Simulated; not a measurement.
# GaSb: the cost of one run

Program: an electronic-structure code. Level of theory: DFT PBE+D3(BJ), scalar-relativistic, plane waves, PAW. These are calculated values, not measurements.

28 further runs of the same task are left out: 28 set aside as unsound or not needed.

## 1. Starting point

Symmetry: P3m1, No. 156, trigonal system. Conventional cell: a = 4.274 Å, b = 4.274 Å, c = 28.000 Å, α = 90.00°, β = 90.00°, γ = 120.00°. Around Ga (site symmetry 3m) lie 3 Sb at 2.47 Å. Around Sb (site symmetry 3m) lie 3 Ga at 2.47 Å.

As a file:

```
CELL_PARAMETERS angstrom
4.27400 0.00000 0.00000
-2.13700 3.70139 0.00000
0.00000 0.00000 28.00000
ATOMIC_POSITIONS crystal
Ga 0.33333 0.66667 0.50270
Sb 0.66667 0.33333 0.49730
```

This is the geometry of the first run shown, built on a cell relaxed beforehand with the same method.

## 2. What is varied

Atoms count from 1 in the order of the input.

The lattice constant and the buckling of a sheet are varied, nothing relaxed.

First coordinate, lattice constant a of the sheet (both vectors scaled alike): 8 values from 4.023 to 4.610 Å. Second coordinate, buckling: height of Ga1 above Sb2: 8 values from 0.000 to 1.058 Å.

Nothing else is relaxed. Points are written as (first, second).

## 3. The run at (4.274 Å, 0.151 Å)

The sheet is isolated along c: the input cuts the Coulomb interaction between periodic copies.

Input file input.yaml:

```yaml
crystal:
  lattice:
    - [4.274, 0.0, 0.0]
    - [-2.137, 3.7013925758, 0.0]
    - [0.0, 0.0, 28.0]
  atoms:
    - { symbol: Ga, position: [0.3333333333, 0.6666666667, 0.5026964286] }
    - { symbol: Sb, position: [0.6666666667, 0.3333333333, 0.4973035714] }
  periodic: [true, true, false]
basis:
  ecutwfc: 420
kpoints:
  mp_grid: { grid: [9, 9, 1] }
hamiltonian:
  xc: pbe
  dispersion: d3bj
scf:
  occupations: { method: gaussian, width: 0.01 }
output:
  forces: true
  stress: true
  eigenvalues: true
```

Command:

```
$ dft run input.yaml --threads 1 --pin off --max-ram 3072MiB --backend cpu --events-out ev --progress --plain --runs-dir out
```

**Question.** How long does this run take on 1 thread of Arm Neoverse V1, shared host, and how much memory does it need?

About 11 s, with a peak of 0.51 GiB.
